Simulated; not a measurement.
Input

```yaml
crystal:
  lattice:
    - [2.5140960172, 0.0, 0.0]
    - [0.0, 2.5140960172, 0.0]
    - [0.0, 0.0, 2.5140960172]
  atoms:
    - { symbol: Pd, position: [0.0, 0.0, 0.0], spin: 0.5 }
hamiltonian:
  xc: pbe
  pseudopotentials:
    kind: paw
    paw:
      Pd: "pseudopotentials/Pd.paw"
basis:
  ecutwfc: 420
  fft_grid_basis: typed
kpoints:
  mp_grid: { grid: [12, 12, 12], shift: [0, 0, 0] }
magnetization:
  spin_polarized: true
scf:
  occupations: { method: fermi_dirac, width: 0.05 }
relax:
  max_steps: 60
  f_tol: 0.01
  cell: {}
output:
  write_density: true
  write_potential: true
  elf: true
  volumetric_format: npy
```

Terminal output

```
Engine: dft, x86_64-unknown-linux-gnu
Pseudopotentials: kind: paw
Pseudopotential: Pd, paw, valence charge 18, recommended cutoff 420 eV (normal) 
Functional definition: PBE
  parameter kappa = 0.804
  parameter beta = 0.06672455060314922
  exchange = pbe_x(kappa = kappa, mu = beta*pi^2/3)
  correlation = pbe_c(beta = beta)
Crystal: 1 atoms, lattice volume = 15.891 Å³
Basis set: ecut = 420 eV, 305 PW (Γ), exchange–correlation on 36×36×36 points (8 copies of the dense FFT grid, shifted against one another)
Bands: 14, of which v1, the nominal top of the filled ones, is band 9 counted from 1 (8 counted from 0)
Symmetry: 48 space group operations
Space group: Pm-3m (ITA 221), of the structure as read, at distance tolerance 2.5e-5 Å
Magnetic group: BNS 221.92 (UNI 1594), of the structure as read, at distance tolerance 2.5e-5 Å
k-points: 84 of 1728
Non-local potential: Pd, projectors of the file, l = 0: 2, l = 1: 2, l = 2: 2, l = 3: 1
PAW form: soft (Blöchl's): semilocal exchange-correlation on the pseudo side does not see the compensation charge
PAW one-centre angular grid: Pd, 590 points (default); XC on 64 Gauss nodes
Initial density: superposition of atomic densities (chi_scale 0.1, normalization cell)
Starting moments: Σ|m| = 0.5 μB on 1 of 1 site
Initial wavefunctions: pseudopotential atomic-orbital guess
Functional: x = pbe(κ = 0.804, μ = 0.2195149727645171), c = pbe(β = 0.06672455060314922)
SCF iter   1: F=—  HF=-6973.066481 eV  |F-HF|=—  |Δ(HF+E_count)|=         —  Δρ=8.60e-2 (↑8.60e-2 ↓5.59e-2)  dr2=3.20e0  dr2_m=5.23e-2  M=0.236 μB ∫|m|=0.238 μB  β_m=0.30  ethr=3.10e-3  ⟨swp⟩=5.2  Hψ=12363  notcnv=0
SCF iter   2: F=—  HF=-6972.510034 eV  |F-HF|=—  |Δ(HF+E_count)|=   5.56e-1  Δρ=5.25e-2 (↑5.25e-2 ↓3.16e-2)  dr2=1.09e0  dr2_m=3.16e-2  M=0.217 μB ∫|m|=0.217 μB  β_m=0.30  ethr=3.10e-3  ⟨swp⟩=2.6  Hψ=4931  notcnv=0  defer=80
SCF iter   3: F=—  HF=-6972.235217 eV  |F-HF|=—  |Δ(HF+E_count)|=   2.75e-1  Δρ=1.99e-2 (↑1.57e-2 ↓1.99e-2)  dr2=4.51e-2  dr2_m=2.35e-2  M=0.176 μB ∫|m|=0.177 μB  β_m=0.30  ethr=3.10e-3  ⟨swp⟩=2.0  Hψ=3842  notcnv=0  defer=80
SCF iter   4: F=—  HF=-6972.235291 eV  |F-HF|=—  |Δ(HF+E_count)|=   7.34e-5  Δρ=1.11e-2 (↑1.11e-2 ↓9.76e-3)  dr2=3.97e-4  dr2_m=1.57e-2  M=0.154 μB ∫|m|=0.156 μB  β_m=0.30  ethr=2.51e-4  ⟨swp⟩=2.0  Hψ=5706  notcnv=0  defer=91
SCF iter   5: F=—  HF=-6972.237439 eV  |F-HF|=—  |Δ(HF+E_count)|=   2.15e-3  Δρ=8.74e-3 (↑8.41e-3 ↓8.74e-3)  dr2=9.82e-5  dr2_m=1.06e-2  M=0.136 μB ∫|m|=0.138 μB  β_m=0.30  ethr=2.21e-6  ⟨swp⟩=2.4  Hψ=3692  notcnv=0  defer=91
SCF iter   6: F=—  HF=-6972.239281 eV  |F-HF|=—  |Δ(HF+E_count)|=   1.84e-3  Δρ=7.22e-3 (↑7.22e-3 ↓7.02e-3)  dr2=1.05e-5  dr2_m=7.38e-3  M=0.120 μB ∫|m|=0.122 μB  β_m=0.30  ethr=5.45e-7  ⟨swp⟩=2.3  Hψ=3704  notcnv=0  defer=91
SCF iter   7: F=—  HF=-6972.240265 eV  |F-HF|=—  |Δ(HF+E_count)|=   9.84e-4  Δρ=6.03e-3 (↑5.96e-3 ↓6.03e-3)  dr2=1.39e-6  dr2_m=5.24e-3  M=0.106 μB ∫|m|=0.108 μB  β_m=0.30  ethr=5.84e-8  ⟨swp⟩=2.1  Hψ=3362  notcnv=0  defer=91
...
the starting moments were not kept: the SCF closed with an absolute magnetisation of 1.9e-7 μB, where they sum to 0.5 μB in size (1 site). That is at most 0.1 of that sum. Measured as dr2_m measures the in/out step, that magnetisation stands 2.8e-14 eV from none, at or under the dr2_threshold of 1.0e-11 eV: it is no larger than a step whose dr2_m would equal this threshold.
SCF 5 converged in 9 iterations: F = -6972.350101 eV  dr2 = 5.22e-12
relax step   5: F+E_penalty+E_count = -6972.35010117 eV  Δ(F+E_penalty+E_count) = -6.216e-4 eV  max|allowed force component| = 0.000e0 eV/Å  Δτ_max = 0.0000 Å  P = -0.021 GPa  Ω = 17.880 Å³  stress off target by 2.10e-2 GPa  SCF on the basis re-selected at this cell (its energy is not comparable with the rows above)  (9 SCF iters)
basis re-selected at this cell: Δ(F+E_penalty+E_count) = -6.216e-4 eV, ΔP = -0.008 GPa vs the last step (what re-selecting the basis moved, of the pressure what is left beyond the Pulay correction that the steps carried, after the strain that the cell walked since its last selection, with what the two solves' SCF thresholds leave and, on support functions, any second-order correction that the steps lacked; it is no measure of the basis error at this ecutwfc). This SCF's stress stands 2.10e-2 GPa from its target on what of the cell is left free (relax.cell.stress_tol is 5.00e-2 GPa) and its largest allowed force component is 0.00e0 eV/Å (relax.f_tol is 1.00e-2 eV/Å): within both
SCF converged after 9 iterations
Magnetization: -0.0000 μB (9.0000 up, 9.0000 down)
Absolute magnetization: 0.0000 μB (∫|ρ↑−ρ↓|)
Spin contamination: 0.0000 ħ² per cell (⟨S²⟩ above its minimum at these occupations)
Per-site moments (μB) at R_I (Å): [(-1.905942482483102e-7, 1.0786504247505366)]
Free energy (F): -6972.350101 eV
Harris-Foulkes:  -6972.350101 eV  (|F-HF|=1.91e-11)
Internal energy: -6972.336673 eV  (E = F + TS)
E sigma→0 (E₀):  -6972.343387 eV
Entropy (-TS):   -0.013428 eV (-13.428 meV/atom)
Fermi energy:    15.396933 eV
--- Per-component energies (eV) ---
  E_band       = -210.170369
  E_kinetic    = 514.116941
  E_local      = -2107.654803  (includes V_loc(G=0)·N_el)
  E_nonlocal   = 217.838410
  E_hartree    = 853.380058
  E_xc         = -167.954506
  E_vxc        = -210.594224  (∫ρ·V_xc dr)
  E_paw        = -3750.930231  (= ΣΔE_a)
  E_vpaw       = -330.636949  (= ΣTr[D̂ρ^β])
  E_aug_tail   = 0.000194  (compensation charges beyond the density's cutoff)
  E_ewald      = -2531.132736
  E_smearing   = -0.013428  (= −TS)
  E_closure    = 0.000000  (closes the sum)
  Σ components = -6972.350101   (vs F -6972.350101, Δ=0.00e0)
--- Forces (eV/Å), atoms counted from 1 ---
  atom   1  Pd    -0.00000000    -0.00000000     0.00000000
  max |Σ_I F_I| component: 4.52e-32 eV/Å
--- Stress (GPa, compression-positive) ---
       -0.020980       0.000000       0.000000
        0.000000      -0.020980      -0.000000
        0.000000      -0.000000      -0.020980
  P = ⅓ Tr σ = -0.0210 GPa (-0.210 kbar)
--- Band table (eV; the first three rows and the last of 168) ---
  k-point 0 ↑: bands = ["-68.4413", "-33.9789", "-33.9789", "-33.9789", "9.5117", "10.9831", "10.9831", "15.4250", "15.4250", "15.4250", "31.7796", "31.7796", "31.7796", "38.0363"]
  k-point 1 ↑: bands = ["-68.4388", "-34.0045", "-33.9768", "-33.9768", "9.6883", "11.0126", "11.1250", "15.3081", "15.3081", "15.4344", "30.4187", "32.0719", "32.0719", "37.5953"]
  k-point 2 ↑: bands = ["-68.4322", "-34.0741", "-33.9711", "-33.9711", "10.1418", "11.0943", "11.5928", "15.0020", "15.0020", "15.4601", "27.9389", "32.8920", "32.8920", "36.5670"]
  k-point 83 ↓: bands = ["-68.3342", "-34.2730", "-34.2730", "-34.2730", "11.6260", "11.6260", "11.6260", "16.6446", "16.6446", "26.4782", "26.5278", "26.5278", "26.5278", "32.9872"]
--- Relaxed structure (4 steps of the walk, 4 accepted, 1 SCFs on fresh bases) ---
  F+E_penalty+E_count = -6972.35010117 eV   max|allowed force component| = 0.000e0 eV/Å   (the final SCF, on the basis selected at the relaxed cell)
  cell:  # Å, volume = 17.8801 Å³
    - [2.6149101206073615, 3.3382785702712086e-33, -1.7895099066598065e-33]
    - [3.3382785702712086e-33, 2.6149101206073615, 0.0]
    - [-1.7895099066598065e-33, 0.0, 2.6149101206073615]
  atoms:
    - { symbol: Pd, position: [0.0, 0.0, 0.0] }
```

Command:

```sh
dft run input.yaml --threads 1 --pin off --max-ram 3584MiB --backend cpu --events-out ev --progress --plain --runs-dir out
```

On 1 thread of Intel(R) Xeon(R) Platinum 8259CL CPU @ 2.50GHz (Skylake/Cascade Lake) (shared host) this took about 17 s of wall time and 17 s of CPU time.
